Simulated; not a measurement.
# AlPt3: the cost of one run

Method: DFT PBE, scalar-relativistic, plane waves, PAW.

### Step 1. The starting structure

It takes space group P6/mmm (No. 191, hexagonal). Conventional cell: a = 4.700 Å, b = 4.700 Å, c = 3.795 Å, α = 90.00°, β = 90.00°, γ = 120.00°. Al (site symmetry 6/mmm) is surrounded by 6 Pt at 2.35 Å. Pt (site symmetry mmm) is surrounded by 4 Pt at 2.35 Å and 2 Al at 2.35 Å.

Structure file:

```cif
data_structure
_symmetry_space_group_name_H-M 'P 1'
_symmetry_Int_Tables_number 1
_cell_length_a 4.7004
_cell_length_b 4.7004
_cell_length_c 3.7954
_cell_angle_alpha 90.000
_cell_angle_beta 90.000
_cell_angle_gamma 120.000
_cell_volume 72.62
loop_
_atom_site_label
_atom_site_type_symbol
_atom_site_fract_x
_atom_site_fract_y
_atom_site_fract_z
_atom_site_occupancy
Al1 Al 0.00000 0.00000 0.50000 1
Pt1 Pt 0.50000 0.00000 0.50000 1
Pt2 Pt 0.00000 0.50000 0.50000 1
Pt3 Pt 0.50000 0.50000 0.50000 1
```

A structure generator made this guess: random cell by space group and Wyckoff sites (P6/mmm, No. 191). Its size is a rough estimate.

### Step 2. A first look at the guess

The input, input.yaml:

```yaml
crystal:
  lattice:
    - [4.70038153, 0.0, 0.0]
    - [-2.35019077, 4.07064981, 0.0]
    - [0.0, 0.0, 3.79538586]
  atoms:
    - { symbol: Al, position: [0.0, 0.0, 0.5] }
    - { symbol: Pt, position: [0.5, 0.0, 0.5] }
    - { symbol: Pt, position: [0.0, 0.5, 0.5] }
    - { symbol: Pt, position: [0.5, 0.5, 0.5] }
basis:
  ecutwfc: 420
kpoints:
  mp_grid: { grid: [6, 6, 4] }
hamiltonian:
  xc: pbe
scf:
  occupations: { method: gaussian, width: 0.1 }
  lower_state_search: "off"
output:
  forces: true
  stress: true
  eigenvalues: true
```

Command:

```console
dft run input.yaml --threads 1 --pin off --max-ram 2560MiB --backend cpu --events-out ev --progress --plain --runs-dir out
```

What time and memory should one allow on 1 thread of Arm Neoverse V2, shared host?

About 2.9 s, with a peak of 0.33 GiB.
